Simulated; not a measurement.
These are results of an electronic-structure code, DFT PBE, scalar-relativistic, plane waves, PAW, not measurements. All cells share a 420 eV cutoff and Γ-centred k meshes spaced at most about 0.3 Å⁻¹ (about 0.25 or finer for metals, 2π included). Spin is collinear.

Each guess is relaxed in cell and atoms at zero pressure, on a coarse mesh first where it starts far from rest and then on a converged one. The steps can't lower the symmetry of the start, but it can rise. Energies are static (0 K, no zero-point motion).

Two unrelaxed guesses for VTe₄Mo:

A. (collinear spin from parallel moments)

```
V Te Mo
1.0
     3.67072    0.00000    0.00000
    -1.83536    3.17893    0.00000
     0.00000    0.00000   14.57937
V Te Mo
1 4 1
Cartesian
  1.8354 1.0596 7.2897
  0.0000 2.1193 5.4089
  1.8354 1.0596 12.6986
  0.0000 2.1193 9.1704
  1.8354 1.0596 1.8807
  0.0000 2.1193 0.0000
```

B. (collinear spin from parallel moments)

```
V Te Mo
1.0
     3.72386    0.00000    0.00000
    -1.86193    3.22495    0.00000
     0.00000    0.00000   14.16625
V Te Mo
1 4 1
Direct
  0.00000 0.00000 0.00000
  0.66667 0.33333 0.37711
  0.66667 0.33333 0.87711
  0.33333 0.66667 0.12289
  0.33333 0.66667 0.62289
  0.00000 0.00000 0.50000
```

**Question.** Which guess leads to the lower structure, and by how much?

**Answer.** A ends lower, by 89 meV/atom. A: P-6m2 at 28.4 Å³/atom → P-6m2 at 27.9 Å³/atom; B: P-3m1 at 28.4 Å³/atom → P-3m1 at 27.9 Å³/atom. Counting Te atoms around Mo and V (those within 1.25 times the shortest such distance or 1.15 times the sum of covalent radii, 1.27 where that leaves under three), the end of A and the end of B both have V 6, Mo 6. End of A. Conventional cell: a = 3.579 Å, c = 15.063 Å. V is surrounded by 6 Te at 2.71 Å; Te on its first site has 3 V at 2.71 Å; around Mo lie 6 Te at 2.74 Å; 1 more site not described. End of B. Conventional cell: a = 3.558 Å, c = 15.297 Å. V is surrounded by 6 Te at 2.70 Å; Te on its first site is surrounded by 3 Mo at 2.76 Å; around Mo lie 6 Te at 2.76 Å; 1 more site not described.

Ends held by symmetry can be saddle points. Weakly bound directions are ill-defined at this level, which has no dispersion term (P-6m2, P-3m1), and this can change margins and order among such cells. Spin–orbit coupling, which can matter for Te, is left out. The magnetic state reached may not be the lowest. Some structure types and database cells were kept out of the candidates from the start, so a known form may be missing.
